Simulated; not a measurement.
input.yaml

```yaml
crystal:
  lattice:
    - [4.8192990678, 0.0, 0.0]
    - [0.0, 4.8192990678, 0.0]
    - [0.0, 0.0, 4.8192990678]
  atoms:
    - { symbol: Os, position: [0.0, 0.0, 0.0] }
    - { symbol: Os, position: [0.5, 0.5, 0.5] }
    - { symbol: Os, position: [0.25, 0.0, 0.5] }
    - { symbol: Os, position: [0.75, 0.0, 0.5] }
    - { symbol: Os, position: [0.5, 0.25, 0.0] }
    - { symbol: Os, position: [0.5, 0.75, 0.0] }
    - { symbol: Os, position: [0.0, 0.5, 0.25] }
    - { symbol: Os, position: [0.0, 0.5, 0.75] }
hamiltonian:
  xc: blyp
  pseudopotentials:
    kind: paw
    paw:
      Os: "pseudopotentials/Os.paw"
basis:
  ecutwfc: 420
  fft_grid_basis: typed
kpoints:
  mp_grid: { grid: [5, 5, 5], shift: [0, 0, 0] }
magnetization:
  spin_polarized: false
scf:
  occupations: { method: fermi_dirac, width: 0.1 }
relax:
  max_steps: 60
  f_tol: 0.01
  cell: {}
```

and its output:

```
Engine: dft, x86_64-unknown-linux-gnu
Pseudopotentials: kind: paw
Pseudopotential: Os, paw, valence charge 16, recommended cutoff 420 eV (normal) 
Functional definition: BLYP
  parameter beta = 0.0042
  parameter a = 0.04918
  parameter b = 0.132
  parameter c = 0.2533
  parameter d = 0.349
  exchange = b88_x(beta = beta)
  correlation = lyp_c(a = a, b = b, c = c, d = d)
Crystal: 8 atoms, lattice volume = 111.931 Å³
Basis set: ecut = 420 eV, 2109 PW (Γ), exchange–correlation on 72×72×72 points (8 copies of the dense FFT grid, shifted against one another)
Bands: 77, of which v1, the nominal top of the filled ones, is band 64 counted from 1 (63 counted from 0)
Symmetry: 48 space group operations
Space group: Pm-3n (ITA 223), of the structure as read, at distance tolerance 4.8e-5 Å
k-points: 10 of 125
Non-local potential: Os, projectors of the file, l = 0: 3, l = 1: 2, l = 2: 2, l = 3: 1
PAW form: soft (Blöchl's): semilocal exchange-correlation on the pseudo side does not see the compensation charge
PAW frozen core: Os, regenerated for the run's functional, and the local potential with it (the file was generated under x = pbe(κ = 0.804, μ = 0.2195149727645171), c = pbe(β = 0.06672455060314922))
PAW one-centre angular grid: Os, 590 points (default); XC on 64 Gauss nodes
Initial density: superposition of atomic densities (neutral atoms: chi_scale 0, normalization atom), corrected by the library's trained network
Initial wavefunctions: pseudopotential atomic-orbital guess
Functional: x = b88, c = lyp
SCF iter   1: F=—  HF=-91269.740506 eV  |F-HF|=—  |Δ(HF+E_count)|=         —  Δρ=1.65e-2  dr2=2.52e-1  ethr=1.77e-3  ⟨swp⟩=5.0  Hψ=2421  notcnv=0
SCF iter   2: F=—  HF=-91269.693229 eV  |F-HF|=—  |Δ(HF+E_count)|=   4.73e-2  Δρ=9.26e-3  dr2=7.76e-2  ethr=1.97e-4  ⟨swp⟩=1.7  Hψ=1115  notcnv=0
SCF iter   3: F=—  HF=-91269.674455 eV  |F-HF|=—  |Δ(HF+E_count)|=   1.88e-2  Δρ=1.16e-3  dr2=8.69e-4  ethr=6.07e-5  ⟨swp⟩=2.0  Hψ=1079  notcnv=0
SCF iter   4: F=—  HF=-91269.674627 eV  |F-HF|=—  |Δ(HF+E_count)|=   1.72e-4  Δρ=1.70e-4  dr2=1.76e-5  ethr=6.79e-7  ⟨swp⟩=2.0  Hψ=1090  notcnv=0
SCF iter   5: F=—  HF=-91269.674658 eV  |F-HF|=—  |Δ(HF+E_count)|=   3.12e-5  Δρ=3.11e-5  dr2=8.08e-7  ethr=1.38e-8  ⟨swp⟩=2.0  Hψ=1069  notcnv=0
...
SCF iter   4: F=—  HF=-91271.027215 eV  |F-HF|=—  |Δ(HF+E_count)|=   4.04e-8  Δρ=9.38e-7  dr2=4.04e-10  ethr=5.03e-12  ⟨swp⟩=2.0  Hψ=1414  notcnv=0
iter 5 did not close the SCF: its close was put off for the readings that it lacked (scf_convergence_deferred on its scf_iter line)
SCF iter   5: F=-91271.027215 eV  HF=-91271.027215 eV  |F-HF|=1.46e-11  |Δ(HF+E_count)|=   2.14e-9  Δρ=1.55e-7  dr2=2.42e-11  ethr=1.00e-12  ⟨swp⟩=1.0  Hψ=770  notcnv=0
SCF iter   6: F=-91271.027215 eV  HF=-91271.027215 eV  |F-HF|=4.37e-11  |Δ(HF+E_count)|=  4.37e-11  Δρ=2.79e-8  dr2=5.12e-13  ethr=1.00e-12  ⟨swp⟩=2.0  Hψ=1956  notcnv=0
SCF 5 converged in 6 iterations: F = -91271.027215 eV  dr2 = 5.12e-13
relax step   5: F+E_penalty+E_count = -91271.02721503 eV  Δ(F+E_penalty+E_count) = -5.278e-3 eV  max|allowed force component| = 3.744e-17 eV/Å  Δτ_max = 0.0000 Å  P = +0.032 GPa  Ω = 123.880 Å³  stress off target by 3.16e-2 GPa  SCF on the basis re-selected at this cell (its energy is not comparable with the rows above)  (6 SCF iters)
basis re-selected at this cell: Δ(F+E_penalty+E_count) = -5.278e-3 eV, ΔP = +0.032 GPa vs the last step (what re-selecting the basis moved, of the pressure what is left beyond the Pulay correction that the steps carried, after the strain that the cell walked since its last selection, with what the two solves' SCF thresholds leave and, on support functions, any second-order correction that the steps lacked; it is no measure of the basis error at this ecutwfc). This SCF's stress stands 3.16e-2 GPa from its target on what of the cell is left free (relax.cell.stress_tol is 5.00e-2 GPa) and its largest allowed force component is 3.74e-17 eV/Å (relax.f_tol is 1.00e-2 eV/Å): within both
SCF converged after 6 iterations
Free energy (F): -91271.027215 eV
Harris-Foulkes:  -91271.027215 eV  (|F-HF|=4.37e-11)
Internal energy: -91270.675342 eV  (E = F + TS)
E sigma→0 (E₀):  -91270.851278 eV
Entropy (-TS):   -0.351873 eV (-43.984 meV/atom)
Fermi energy:    23.701638 eV
--- Per-component energies (eV) ---
  E_band       = -782.055968
  E_kinetic    = 4496.696684
  E_local      = -7184.931518  (includes V_loc(G=0)·N_el)
  E_nonlocal   = -23.083001
  E_hartree    = 2909.435384
  E_xc         = -2095.648553
  E_vxc        = -2220.901523  (∫ρ·V_xc dr)
  E_paw        = -72326.613542  (= ΣΔE_a)
  E_vpaw       = -1668.706691  (= ΣTr[D̂ρ^β])
  E_aug_tail   = -0.000731  (compensation charges beyond the density's cutoff)
  E_ewald      = -17047.771908
  E_core_change = 1.241842  (= ΣΔE_core)
  E_smearing   = -0.351873  (= −TS)
  E_closure    = -0.000000  (closes the sum)
  Σ components = -91271.027215   (vs F -91271.027215, Δ=0.00e0)
--- Forces (eV/Å), atoms counted from 1 ---
  atom   1  Os    -0.00000000     0.00000000     0.00000000
  atom   2  Os     0.00000000    -0.00000000     0.00000000
  atom   3  Os    -0.00000000    -0.00000000    -0.00000000
  atom   4  Os     0.00000000     0.00000000     0.00000000
  atom   5  Os     0.00000000     0.00000000     0.00000000
  atom   6  Os    -0.00000000    -0.00000000    -0.00000000
  atom   7  Os    -0.00000000    -0.00000000     0.00000000
  atom   8  Os     0.00000000     0.00000000    -0.00000000
  max |Σ_I F_I| component: 1.50e-17 eV/Å
--- Stress (GPa, compression-positive) ---
        0.031557      -0.000000       0.000000
       -0.000000       0.031557       0.000000
        0.000000       0.000000       0.031557
  P = ⅓ Tr σ = 0.0316 GPa (0.316 kbar)
--- Relaxed structure (4 steps of the walk, 4 accepted, 1 SCFs on fresh bases) ---
  F+E_penalty+E_count = -91271.02721503 eV   max|allowed force component| = 3.744e-17 eV/Å   (the final SCF, on the basis selected at the relaxed cell)
  cell:  # Å, volume = 123.8798 Å³
    - [4.985019088442891, 1.604941620322695e-34, 1.5728427879162425e-33]
    - [1.604941620322695e-34, 4.985019088442891, 0.0]
    - [1.3160521286646113e-33, 0.0, 4.985019088442891]
  atoms:
    - { symbol: Os, position: [-2.614107282402742e-35, 3.4928479986321793e-36, -2.912007540014202e-35] }
    - { symbol: Os, position: [0.5, 0.5, 0.5] }
    - { symbol: Os, position: [0.25, 1.0933199629238042e-34, 0.5] }
    - { symbol: Os, position: [0.75, -4.219386399837418e-35, 0.5] }
    - { symbol: Os, position: [0.5, 0.25, -5.75636960668427e-36] }
    - { symbol: Os, position: [0.5, 0.75, -5.263988613208604e-35] }
    - { symbol: Os, position: [2.5321521896974097e-35, 0.5, 0.25] }
    - { symbol: Os, position: [7.860534090031639e-35, 0.5, 0.75] }
```

A run of the BLYP relaxation behind this (8 atoms in its input) took 8 s (wall time) on 4 threads of Arm Neoverse V1, with a peak memory of 0.53 GiB. The command was `dft run input.yaml --threads 4 --pin off --max-ram 8192MiB --backend cpu --events-out ev --progress --plain --runs-dir out`. The host was shared, so the time is rough. The program was a development build.
